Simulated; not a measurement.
**Sn started on a Mg site and an O vacancy, 3.65 Å apart on the ideal sites in rocksalt MgO, 63 atoms, charge 0**

All numbers come from an electronic-structure code (PAW, plane waves, no spin–orbit coupling) at the single k point (¼, ¼, ¼) without its symmetry partners. The atoms were relaxed with PBEsol in a fixed cell; other functionals are single points on those atoms unless said otherwise. The valence top and gap of the host come from its small cell on a dense mesh, with the band extrema sought between the mesh points, lined up by the mean potential, PBEsol gap 4.62 eV, HSE06 gap 6.46 eV.

Cell: a = 8.429 Å, b = 8.429 Å, c = 8.429 Å, α = 90.00°, β = 90.00°, γ = 90.00°.

Nearest atoms after relaxation, from the placed atom (for vacancies from the middle of the vacant sites): O at 2.28 Å, O at 2.28 Å, O at 2.28 Å, O at 2.28 Å, O at 2.28 Å, O at 2.28 Å, Mg at 3.01 Å, Mg at 3.01 Å.

Chemical potentials μ are those of reference phases of the elements at zero temperature by the same functional (the usual solids, diamond for C, grey Sn, and the molecules H2, N2, O2, F2, Cl2, Br2 and S8).

```csv
functional,E(defect) − E(host) − Σ nμ + q·E_VBM (eV),monopole (eV),alignment (eV),formation energy at E_F = VBM (eV),moment (μB),"wall time, shared host"
PBEsol,13.16,0.00,0.00,13.16,0 (no spin),36 s on 8 threads of Platinum 8259CL (relaxation)
HSE06,14.17,0.00,0.00,14.17,0 (no spin),3.3 min on 8 threads of Platinum 8259CL
```

HSE06 one-electron levels near the gap (the ten most localised at most), from the host's valence top:

```
level (eV)  spin  filling  atoms sharing it  element of the atom with most weight
     -0.16  both     2.00              32.2                                spread
     -0.16  both     2.00              32.2                                spread
      3.12  both     2.00              12.9                                    Mg
      3.82  both     2.00               6.8                                    Sn
```

All elements are taken at their own reference at once; growth conditions shift these energies, within the limits that competing phases set.

One k point and a cell of this size can leave errors of several tenths of an eV in such numbers.

Hardware used for the timed runs behind this: 8 threads of Intel Xeon Platinum 8259CL. The machines were shared with other jobs. The program was a development build.
